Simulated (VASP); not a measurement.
Set up this calculation in VASP 6.6.1, as the native input.

```
Task                   : single point
Functional             : PBE
Potentials or basis    : VASP PAW PBE potentials, release 64 (N)
Cutoff                 : 520 eV
k mesh                 : 1 × 1 × 1
Occupations            : gaussian, width 0.01 eV
Spin                   : no spin polarisation
Dipole correction      : no
Further INCAR settings : ALGO = Fast; EDIFF = 1e-06; NBANDS = 12
```

The structure of N2 lies in POSCAR:

```
N
1.0
   11.0000000000      0.0000000000      0.0000000000
    0.0000000000     11.5000000000      0.0000000000
    0.0000000000      0.0000000000     12.0000000000
N
2
Direct
    0.5000000000      0.5000000000      0.4540848880
    0.5000000000      0.5000000000      0.5459151120
```

These files were run (other wordings do the same):

INCAR

```
SYSTEM = N
  PREC = Accurate
  ENCUT = 520
  EDIFF = 1E-6
  ISMEAR = 0
  SIGMA = 0.01
  LREAL = .FALSE.
  LASPH = .TRUE.
  NELM = 100
  ALGO = Fast
  ISIF = 2
  LWAVE = .FALSE.
  LCHARG = .FALSE.
  GGA = PE
  NBANDS = 12
```

KPOINTS

```
Automatic mesh
0
G
  1 1 1
  0 0 0
```

Potentials or basis: VASP PAW PBE potentials, release 64 (N).

Command:

```bash
$ cat potpaw_PBE.64/N/POTCAR > POTCAR
$ mpirun -np 1 vasp_gam > vasp.out
```

Results of the run:

```
Largest force                   : 1.770 eV/Å
Gap between the frontier levels : 8.20 eV
```

Caveat: the standard files for N, O and F lose accuracy on very short bonds.

It took 85 s on 1 thread of Intel(R) Xeon(R) Platinum 8488C (Sapphire Rapids) (shared host), peak memory 1.1 GiB.
